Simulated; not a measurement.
Relaxed sheet of BPF2 (a trial structure of the chair type):

```yaml
crystal:
  lattice:
    - [3.27957, 0.00000, 0.00000]
    - [-1.63978, 2.84019, 0.00000]
    - [0.00000, 0.00000, 32.00000]
  periodic: [true, true, false]
  atoms:
    - { symbol: B, position: [0.33333, 0.66667, 0.50972] }
    - { symbol: P, position: [0.66667, 0.33333, 0.49011] }
    - { symbol: F, position: [0.33333, 0.66667, 0.55303] }
    - { symbol: F, position: [0.66667, 0.33333, 0.43995] }
```

All numbers below come from an electronic-structure code, DFT PBE+D3(BJ), scalar-relativistic, plane waves, PAW. Plane waves to 420 eV, a k mesh through Γ of 9×9×1 on the computed 4-atom cell and Gaussian smearing (0.02 eV); no spin polarisation. No periodic images along c.

Atoms relax at each strain; stress is positive in compression. Unstrained: gap 0.92 eV, thickness 3.618 Å.

(1) How does it respond to biaxial strain of -4, -2, +2, +4, +7 %?

An odd mesh misses points on the zone edge, so a gap read on it can be too wide. Gaps are read on the k points sampled, so a band crossing between them can be missed.

## Answers

(1)
```
strain (%)  ΔE (meV/cell)  σxx (N/m)  σyy (N/m) gap thickness (Å)
        -4          107.5       5.05       5.05  0.61 eV          3.642
        -2           25.6       2.30       2.30  0.79 eV          3.630
        +2           23.0      -1.88      -1.88  1.02 eV          3.608
        +4           86.9      -3.40      -3.40  1.09 eV          3.599
        +7          245.0      -5.08      -5.08  1.13 eV          3.587
```

Wall-clock times with 4 atoms in the input, where recorded: PBE+D3(BJ) cell relaxation, 9.4 s; PBE+D3(BJ) relaxation (5 runs), 15 to 25 s each. They ran on one thread (processor not recorded). This isn't a like-for-like benchmark. The program was a development build.
